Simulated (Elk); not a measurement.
# Eigenvalues along a path: a virtual crystal with nuclear charges 6.00, 5.75

```
cell (Å)
  0.0000 2.1113 2.1113
  2.1113 0.0000 2.1113
  2.1113 2.1113 0.0000
atom  nuclear charge  fractional position
  1  6.00  0.0000 0.0000 0.0000
  2  5.75  0.2500 0.2500 0.2500
```

This is a prototype cell at a chosen volume, and whether it is the ground state is a separate question.

Level of theory: DFT with PBE, scalar-relativistic, in Elk 11.2.3 (with local patches); a Γ-centred 12×12×12 k mesh, Fermi–Dirac smearing of 0.054 eV, R·Kmax = 7.5, lmax = 8, sphere radii C 1.64, Z=5.75 1.64 bohr, no spin polarisation. all-electron APW+lo with Dirac cores.

This run: nuclear charges 6 and 5.75.

Fractional nuclear charges stand for the mean of neighbouring elements (virtual-crystal approximation).

Elk's basis wasn't converged run by run.

Path points, in fractions of the reciprocal vectors: Γ (0.000, 0.000, 0.000), X (-0.500, -0.500, 0.000), U (-0.375, -0.375, 0.250), K (-0.375, 0.000, 0.375), L (0.000, 0.000, 0.500), W (-0.500, -0.250, 0.250). The distance column jumps between branches of the path. Levels in eV from the Fermi level; bands 1 to 8, counted from the lowest band of the run. The gap is zero.

```
# k(1/Å) point b1 b2 b3 b4 b5 b6 b7 b8
0.000 Γ -14.68 1.07 1.07 1.07 5.35 5.35 5.35 5.68
0.213 - -14.55 0.53 0.68 0.68 5.22 5.83 5.83 6.07
0.425 - -14.17 -0.70 -0.14 -0.14 4.92 6.78 6.92 6.92
0.638 - -13.53 -2.21 -1.01 -1.01 4.56 7.15 8.21 8.21
0.850 - -12.65 -3.83 -1.77 -1.77 4.28 6.86 9.51 9.51
1.063 - -11.55 -5.49 -2.34 -2.34 4.17 6.10 10.65 10.65
1.275 - -10.27 -7.12 -2.69 -2.69 4.27 5.31 11.47 11.47
1.488 X -9.14 -8.37 -2.81 -2.81 4.50 4.82 11.78 11.78
1.663 - -9.12 -8.33 -3.17 -2.74 4.68 5.27 11.62 11.63
1.839 - -9.12 -8.18 -3.91 -2.54 4.90 6.62 11.19 11.26
2.014 U -9.36 -7.85 -4.49 -2.23 5.18 8.23 10.53 10.78
2.925 K -9.36 -7.85 -4.49 -2.23 5.18 8.23 10.53 10.78
3.123 - -10.05 -7.22 -4.60 -1.75 5.56 9.52 9.64 10.23
3.320 - -11.03 -6.35 -4.17 -1.18 5.90 8.68 9.50 9.78
3.517 - -12.04 -5.26 -3.37 -0.58 6.07 7.76 8.69 9.49
3.714 - -12.95 -3.99 -2.36 -0.02 6.03 6.94 7.74 9.19
3.912 - -13.69 -2.56 -1.25 0.46 5.87 6.26 6.87 8.55
4.109 - -14.24 -1.04 -0.15 0.80 5.68 5.76 6.13 7.46
4.306 - -14.57 0.37 0.72 1.01 5.45 5.53 5.57 6.21
4.504 Γ -14.68 1.07 1.07 1.07 5.35 5.35 5.35 5.68
4.718 - -14.55 0.15 0.89 0.89 5.41 5.59 5.59 6.34
4.933 - -14.16 -1.68 0.47 0.47 5.25 6.15 6.15 7.79
5.148 - -13.52 -3.68 0.01 0.01 5.05 6.73 6.73 9.28
5.363 - -12.66 -5.59 -0.36 -0.36 4.88 7.15 7.15 10.59
5.577 - -11.72 -7.19 -0.60 -0.60 4.77 7.36 7.36 11.53
5.792 L -11.19 -7.94 -0.68 -0.68 4.73 7.42 7.42 11.87
5.968 - -11.11 -7.89 -1.14 -0.80 5.09 7.39 7.65 11.74
6.143 - -10.86 -7.73 -2.15 -1.18 5.79 7.37 8.35 11.36
6.318 - -10.47 -7.53 -3.23 -1.76 6.44 7.47 9.27 10.79
6.494 - -9.93 -7.46 -4.03 -2.48 7.05 7.76 9.78 10.16
6.669 - -9.32 -7.72 -4.24 -3.23 7.67 8.19 9.35 9.80
6.844 W -8.89 -8.05 -3.90 -3.87 8.24 8.25 9.04 9.50
7.030 - -8.93 -8.10 -3.75 -3.73 7.15 7.35 10.02 10.26
7.216 - -9.02 -8.22 -3.38 -3.37 5.85 6.12 11.00 11.11
7.402 - -9.11 -8.33 -2.98 -2.98 4.87 5.18 11.59 11.62
7.588 X -9.14 -8.37 -2.81 -2.81 4.50 4.82 11.78 11.78
```

Timing: the Elk run behind this (2 atoms in its input) needed 50 s of wall time on one thread of AMD EPYC 7R43 (Zen 3). The command was `OMP_NUM_THREADS=1 elk`. The host was shared with other jobs, which can slow a run.
